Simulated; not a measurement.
A relaxed cell of CdSe4 is given with its symmetry left out. The cell was found from a structure generator's guess, not taken from experiment.

These are results of an electronic-structure code, DFT PBE, scalar-relativistic, plane waves, PAW, not measurements. Cutoff 420 eV, Γ-centred mesh, Gaussian smearing, no spin polarisation.

```
Cd Se
1.0
    -4.10074    4.10074    2.25401
     4.10074   -4.10074    2.25401
     4.10074    4.10074   -2.25401
Cd Se
1 4
Direct
  0.00000 0.00000 0.00000
  0.72120 0.18766 0.90885
  0.27880 0.81234 0.09115
  0.18766 0.27880 0.46646
  0.81234 0.72120 0.53354
```

The zero of energy is the elements' standard structures at the same level; no fitted shifts are applied.

(1) What space group does it have?

(2) How far does it lie from the elements in energy?

(3) Is it a metal?

(4) From what recipe could a structure generator have reached it?

Answers

(1) I4/m (No. 87). Conventional cell: a = 8.201 Å, c = 4.508 Å. Cd is surrounded by 4 Se at 2.76 Å; around Se lie 2 Se at 2.52 Å and 1 Cd at 2.76 Å.

(2) −0.01 eV/atom. The formation energy is too near zero to say whether this cell lies below the elements.

(3) Yes, bands cross the Fermi level on the 8×8×8 mesh.

(4) One such recipe: species swapped into a database cell of CrAu4 (I4/m, No. 87). Other recipes can lead to the same cell.

The last run used an 8×8×8 mesh for its 5-atom cell and Gaussian smearing of 0.10 eV. For metals, differences of a few meV/atom aren't resolved. The reference form of Se is held partly by dispersion forces, which this level lacks. A structure relaxed within its symmetry needn't be a true minimum. Another cell of the same search, in P1, lies 65 meV/atom lower, so this cell isn't the stable form at this level.

Run times: 3 of the runs behind this (PBE cell relaxation; inputs of 5 to 10 atoms) took 33 s to 6.6 min of wall time each, on one thread of AMD EPYC 9R45 (Zen 5). Launch command: `dft run input.yaml --threads 1 --pin off --max-ram 2560MiB --backend cpu --events-out ev --progress --plain --runs-dir out`. The hosts were shared, so the times are rough. The program was a development build.
